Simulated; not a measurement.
# Structures of Zr2WO3: which is lowest?

Plane-wave DFT with scalar-relativistic PAW potentials, cutoff 420 eV, Γ-centred meshes chosen by cell and gap, Gaussian smearing with energies taken to zero width. Every cell was relaxed (cell and atoms) in a run of its own, within the symmetry of its start. Functional: PBE.

Relaxed structures (starts from databases or built by putting these elements on another compound's sites):
A. P-3m1, 6 atoms in the computed cell, a = 3.503 Å, c = 7.589 Å; sites (symmetry × multiplicity) Zr 3m. × 2, W -3m. × 1, O -3m. × 1 + 3m. × 2; start: built
B. P6/mmm, 6 atoms in the computed cell, a = 5.544 Å, c = 3.000 Å; sites (symmetry × multiplicity) Zr -6m2 × 2, W 6/mmm × 1, O mmm × 3; start: built

Q: Rank them by energy. Could pressure change the order?

A:
```csv
structure,group,E − E(lowest) (meV/atom),V (Å³/atom),gap on mesh (eV)
A,P-3m1,0.0,13.44,0.00
B,P6/mmm,41,13.31,0.00
```

A is lowest, 41 meV/atom under B. The two lowest differ in volume by under 3 %, too little for a first-order estimate of what pressure does to that pair (other pairs aren't weighed here); with rigid cells even 3 % in favour of the higher one would need about 16 GPa. Other structures may lie lower than all of these, and vibrations aren't counted.

Spin-orbit coupling is left out, which matters for the bands of heavy elements. Spin polarisation was left out, and a magnetic state may lie lower.

Timing: of two timed runs behind this (PBE cell relaxation; inputs of 6 atoms), the shorter needed 91 s of wall time and the longer 2.2 min, on one thread of Arm Neoverse V1. Launch command: `dft run input.yaml --threads 1 --pin off --max-ram 2560MiB --backend cpu --events-out ev --progress --plain --runs-dir out`. The hosts were shared, and the program was a development build.
